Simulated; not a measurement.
# zincblende-structured YbP

Level of theory: DFT, PBE+U (U_eff = 6 eV on Yb 4f), scalar-relativistic, collinear spin; plane waves to 420 eV with PAW datasets, 10×10×10 k-mesh, Gaussian smearing of 0.05 eV. The datasets are the program's generated set soft_2.

```
Yb P
1.0
     0.00000    3.22433    3.22433
     3.22433    0.00000    3.22433
     3.22433    3.22433    0.00000
Yb P
1 1
Direct
  0.00000 0.00000 0.00000
  0.25000 0.25000 0.25000
```

The start was a prototype's sites filled with these elements. The Crystallography Open Database lists the compound in space group Fm-3m (rock salt), so this is a trial structure.

Magnetic state: ferromagnetic, site spin moments Yb 0.18; P 0.51 μB.

At this volume the pressure is -0.11 GPa; it isn't quite the equilibrium of this level of theory.

The cell has space group F-43m (read at 0.01 Å). In it the stress is -0.11, -0.11, -0.11, 0.00, 0.00, 0.00 GPa and the largest force component 0.000 eV/Å. Each change below starts from this cell, without further relaxation. Stress is in GPa, positive in compression, in the order xx, yy, zz, yz, xz, xy; energies are counted from the cell above and are free energies with the smearing's entropy, which match forces and stress in a metal.

Task: What happens when atom 2 (P) is moved by 0.12 Å along z?

Result: The energy changes by 26.8 meV per cell, and the force on it along the shift is -0.442 eV/Å (−F/u = 3.68 eV/Å²). Stress: 0.18, 0.18, -0.15, 0.00, 0.00, -2.01. Spin moments: Yb 0.18; P 0.49 μB.
```tsv
atom	Fx (eV/Å)	Fy	Fz
Yb1	0.000	0.000	0.442
P2	0.000	0.000	-0.442
```
In a harmonic crystal the energy would rise by −½F·u = ½ × 3.68 × 0.12² eV = 26.5 meV, which matches.

Task: What stress follows from an engineering strain of -2 % in yy, atoms carried along?

Result: 0.67, 0.24, 0.67, 0.00, 0.00, 0.00 GPa; the energy changes by 0.5 meV per cell.
The stress across the strain changes more than along it (C12 over C11 with clamped atoms), which a stable cubic crystal can't show: the cell is unstable or the mesh too coarse.
The change of the stress over the strain gives a clamped-atom stiffness of about 17.5 GPa for this component, a secant value that lies under the elastic constant in tension and over it in compression, by several per cent for each per cent of strain.

Open d and f shells can converge to several self-consistent states; this is the one that the run reached. These numbers lack spin–orbit coupling. Site moments are of spin, integrated over atomic spheres. The run holds 0.9 f electrons more on Yb than the trivalent ion has, so it is divalent here. In such compounds it is trivalent as a rule, so this state is likely an artefact, and the extra f charge swells the ion.

Time and hardware: 3 timed runs behind this (inputs of 2 atoms) needed 51 to 68 s of wall time each, on 2 threads (processor not recorded). The program was a development build.
